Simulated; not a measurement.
Computed with DFT PBE, scalar-relativistic, plane waves, PAW. Cutoff 420 eV, Γ-centred meshes of about 0.25 Å⁻¹ or finer for metals and 0.3 Å⁻¹ for insulators (2π included), Gaussian smearing. No spin polarisation.

Relaxed forms of ZnCd3Se2S2:

Cell 1. Space group P-4m2 (No. 115), tetragonal, a = 4.181 Å, c = 11.971 Å. Zn has 4 S at 2.42 Å; Cd on a site of symmetry 2mm is surrounded by 2 S at 2.57 Å and 2 Se at 2.66 Å; around Se lie 4 Cd at 2.66 Å; S has 2 Zn at 2.42 Å and 2 Cd at 2.57 Å; 1 more site not described.

Cell 2. Space group Pmn2_1 (No. 31), orthorhombic, a = 8.423 Å, b = 7.272 Å, c = 6.842 Å. Zn has 2 S at 2.36 Å and 2 Se at 2.49 Å; Cd on a site of symmetry 1 has 2 S at 2.57 Å and 2 Se at 2.68 Å; around Se lie 1 Zn at 2.49 Å and 3 Cd at 2.67–2.68 Å; around S on its first site lie 1 Zn at 2.36 Å and 3 Cd at 2.57 Å; 2 more sites not described.

Cell 3. Space group P3m1 (No. 156), trigonal, a = 4.191 Å, c = 13.841 Å. Around Zn lie 1 S at 2.35 Å and 3 S at 2.51 Å; Cd on its first site has 1 S at 2.56 Å and 3 Se at 2.64 Å; around Se on its first site lie 4 Cd at 2.64–2.66 Å; S on its first site has 3 Zn at 2.51 Å and 1 Cd at 2.56 Å; 4 more sites not described.

Their energies and Kohn–Sham gaps, in order of energy:

| row | ΔE (meV/atom) | gap on mesh (eV) |
| --- | --- | --- |
| a | 0 | 0.93 |
| b | 11 | 0.78 |
| c | 30 | 0.58 |

Question: Which row belongs to which cell?

Answer: Row a is cell 2, row b is cell 1, row c is cell 3. Counting S or Se atoms around Cd and Zn (for each partner element, those within 1.25 times its shortest distance or 1.15 times the sum of covalent radii, where it is the nearest in units of that sum or under 1.3): cell 1 (P-4m2, 26.2 Å³/atom) has Zn 4, Cd 4; cell 2 (Pmn2_1, 26.2 Å³/atom) has Zn 4, Cd 4; cell 3 (P3m1, 26.3 Å³/atom) has Zn 4, Cd 4.

Gaps are read on each cell's k mesh and can be smaller between its points; Kohn–Sham gaps at this level usually fall short of measured ones. With atoms moved at random, cell 2 came back. Cell 1 and cell 3 had no clear such test and can be saddle points.

Timing: 3 of the runs behind this (PBE cell relaxation; inputs of 8 to 16 atoms) took 59 s to 6.1 min of wall time each, on one thread of Intel Xeon 6975P-C (Granite Rapids). Launch command: `dft run input.yaml --threads 1 --pin off --max-ram 2560MiB --backend cpu --events-out ev --progress --plain --runs-dir out`. The hosts were shared, and the program was a development build.
